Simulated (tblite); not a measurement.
## HgF2: one setting at a time in tblite

Simulated with tblite 0.8.0. This is a test of settings. The cell was built from a prototype and was relaxed with r2SCAN in plane waves (unnamed code). Not every such cell is a known phase. All runs are without spin polarisation.

Space group Fm-3m (No. 225), cubic; a = 5.547 Å in the conventional setting, 14.22 Å³ an atom. Around Hg lie 8 F at 2.40 Å; around F lie 4 Hg at 2.40 Å.

The base run uses GFN2-xTB on a cluster of 96 atoms.

```python
import json
from ase import Atoms
from ase.build import make_supercell
from ase.units import Bohr, GPa, Hartree
from tblite.interface import Calculator

atoms = Atoms(['Hg', 'F', 'F'],
              cell=[[0.0, 2.77334468, 2.77334468], [2.77334468, 0.0, 2.77334468], [2.77334468, 2.77334468, 0.0]],
              scaled_positions=[[0.0, 0.0, 0.0], [0.25, 0.25, 0.25], [0.75, 0.75, 0.75]],
              pbc=True)
cluster = make_supercell(atoms, [[-2, 2, 2], [2, -2, 2], [2, 2, -2]])
calc = Calculator('GFN2-xTB', cluster.numbers, cluster.positions / Bohr, lattice=cluster.cell[:] / Bohr, periodic=cluster.pbc)
calc.set('temperature', 0.02 / Hartree)
calc.set('max-iter', 150)
res = calc.singlepoint()
levels = res.get('orbital-energies') * Hartree
nv = round(res.get('orbital-occupations').sum() / 2)
cells = len(cluster) // len(atoms)
out = {'energy_per_cell': res.get('energy') * Hartree / cells, 'homo': levels[nv - 1], 'lumo': levels[nv],
       'stress': (-res.get('virial') * Hartree / cluster.get_volume() / GPa).tolist(), 'charges': res.get('charges')[:len(atoms)].tolist(), 'electrons': 2 * nv / cells}
json.dump(out, open('results.json', 'w'))
for key, value in out.items():
    print(key, value)
```

Command: `python run.py`. It took 8.2 s on 1 thread of Arm Neoverse V1, with other jobs on the host, peak memory 0.11 GiB.

It converged with a gap of 3.52 eV and a pressure of -1.15 GPa (positive in compression). xTB was fitted to molecules, so gaps, charges and pressures of solids can be far off.

Each further run moved one setting: mixer-damping (damping of the charge mixer); temperature (electronic temperature in eV); accuracy (scale of the thresholds); cluster (size of the cluster in conventional cells). Changes are from the base run, which isn't itself converged in every setting; energies of another Hamiltonian, functional, basis or charge aren't compared, and those at a high electronic temperature are mostly its entropy term.

```csv
setting,how it ended,gap change (eV),energy change (meV/atom),pressure change (GPa),time (s)
mixer-damping = 0.7,converged,0.00,0.0,0.00,8
temperature = 0.1,converged,0.00,0.0,0.00,8
temperature = 0.3,converged,0.00,-0.3,0.08,8.1
accuracy = 1000.0 (poor on purpose),converged,-0.04,-0.3,0.19,6.8
cluster = 1x1x1 (poor on purpose),converged,-0.15,39.3,-1.98,1.7
```

mixer-damping = 0.7 changes nothing that matters here. temperature = 0.1 changes nothing that matters here. temperature = 0.3 changes nothing that matters here.

Spin-orbit coupling is left out, which matters wherever the heavy atoms make up the band edges.
